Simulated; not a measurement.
# Structures of BeI3: which is lowest?

Plane-wave DFT with scalar-relativistic PAW potentials, cutoff 420 eV, Γ-centred meshes chosen by cell and gap, Gaussian smearing with energies taken to zero width. Every cell was relaxed (cell and atoms) in a run of its own, within the symmetry of its start. Functional: PBE.

Relaxed structures (starts from databases or built by putting these elements on another compound's sites):
A. R-3c, 8 atoms in the computed cell, a = 6.743 Å, c = 18.262 Å; sites (symmetry × multiplicity) Be -3. × 6, I .2 × 18; start: built
B. P6_3/mmc, 8 atoms in the computed cell, a = 8.019 Å, c = 7.867 Å; sites (symmetry × multiplicity) Be -6m2 × 2, I -6m2 × 2 + 3m. × 4; start: built

Task: Rank them by energy. Could pressure change the order?

Result:
| structure | group | E − E(lowest) (meV/atom) | V (Å³/atom) | gap on mesh (eV) |
| --- | --- | --- | --- | --- |
| A | R-3c | 0.0 | 29.96 | 0.00 |
| B | P6_3/mmc | 30 | 54.76 | 0.00 |

A is lowest, 30 meV/atom under B. The lowest is also the densest of these, so pressure wouldn't bring one of the others in at first order. Other structures may lie lower than all of these, and vibrations aren't counted.

Spin-orbit coupling is left out, which matters for the bands of heavy elements. Spin polarisation was left out, and a magnetic state may lie lower.

Time and hardware: of two timed runs behind this (PBE cell relaxation; inputs of 8 atoms), the shorter took 33 s of wall time and the longer 4.6 min, on one thread of Arm Neoverse N1 or Intel Xeon 6975P-C (Granite Rapids). Launch command: `dft run input.yaml --threads 1 --pin off --max-ram 2560MiB --backend cpu --events-out ev --progress --plain --runs-dir out`. The hosts were shared with other jobs. The program was a development build.
